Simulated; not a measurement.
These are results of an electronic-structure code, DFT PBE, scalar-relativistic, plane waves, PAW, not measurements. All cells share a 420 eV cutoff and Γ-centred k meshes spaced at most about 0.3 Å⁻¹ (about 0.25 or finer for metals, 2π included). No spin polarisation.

Each guess is relaxed in cell and atoms at zero pressure, on a coarse mesh first where it starts far from rest and then on a converged one. The steps can't lower the symmetry of the start, but it can rise. Energies are static (0 K, no zero-point motion).

Two unrelaxed guesses for Na6TeP2:

A.

```xyz
9
Lattice="0.0000 4.6753 4.6753 4.6753 0.0000 4.6753 4.6753 4.6753 0.0000" Properties=species:S:1:pos:R:3 pbc="T T T"
Na    2.3376    2.3376    0.0000
Na    2.3376    2.3376    4.6753
Na    2.3376    0.0000    2.3376
Na    0.0000    2.3376    2.3376
Na    2.3376    4.6753    2.3376
Na    4.6753    2.3376    2.3376
Te    4.6753    4.6753    4.6753
P     7.0129    7.0129    7.0129
P     2.3376    2.3376    2.3376
```

B.

```xyz
9
Lattice="4.4540 0.0000 0.0000 0.0000 4.4540 0.0000 0.0000 0.0000 9.3782" Properties=species:S:1:pos:R:3 pbc="T T T"
Na    0.0000    2.2270    3.2016
Na    2.2270    0.0000    3.2016
Na    0.0000    2.2270    6.1766
Na    2.2270    0.0000    6.1766
Na    2.2270    2.2270    4.6891
Na    0.0000    0.0000    4.6891
Te    0.0000    0.0000    0.0000
P     2.2270    2.2270    1.8986
P     2.2270    2.2270    7.4796
```

Task: Which guess leads to the lower structure, and by how much?

Result: B ends lower, by 88 meV/atom. A: Fm-3m at 22.7 Å³/atom → Fm-3m at 36.0 Å³/atom; B: P4/mmm at 20.7 Å³/atom → P4/mmm at 29.3 Å³/atom. Counting P or Te atoms around Na (for each partner element, those within 1.25 times its shortest distance or 1.15 times the sum of covalent radii, where it is the nearest in units of that sum or under 1.3; a plus sign parts groups by distance over the sum of covalent radii; the shortest distance is added where it exceeds 1.18 times the sum of covalent radii; a slash parts the counts of unlike sites), the end of A has Na 2+2 and the end of B has Na 2/2 from 3.8 Å/4. The end of B holds P–P pairs (shortest 2.08 Å); in the end of A the shortest P–P distance is 5.45 Å. End of A. Conventional cell: a = 10.904 Å. Na is surrounded by 2 P at 2.73 Å, 2 Te at 3.86 Å and 8 Na at 3.86 Å; Te has 12 Na at 3.86 Å; P is surrounded by 6 Na at 2.73 Å. End of B. Conventional cell: a = 5.922 Å, c = 7.510 Å. Na on a site of symmetry 2mm has 1 Na at 2.93 Å, 2 P at 2.99 Å, 2 Te at 3.30 Å and 4 Na at 3.74 Å; Te is surrounded by 8 Na at 3.30 Å and 2 Na at 3.76 Å; P is surrounded by 1 P at 2.08 Å, 1 Na at 2.72 Å and 4 Na at 2.99 Å; 2 more sites not described.

Ends held by symmetry can be saddle points. Spin–orbit coupling, which can matter for Te, is left out.
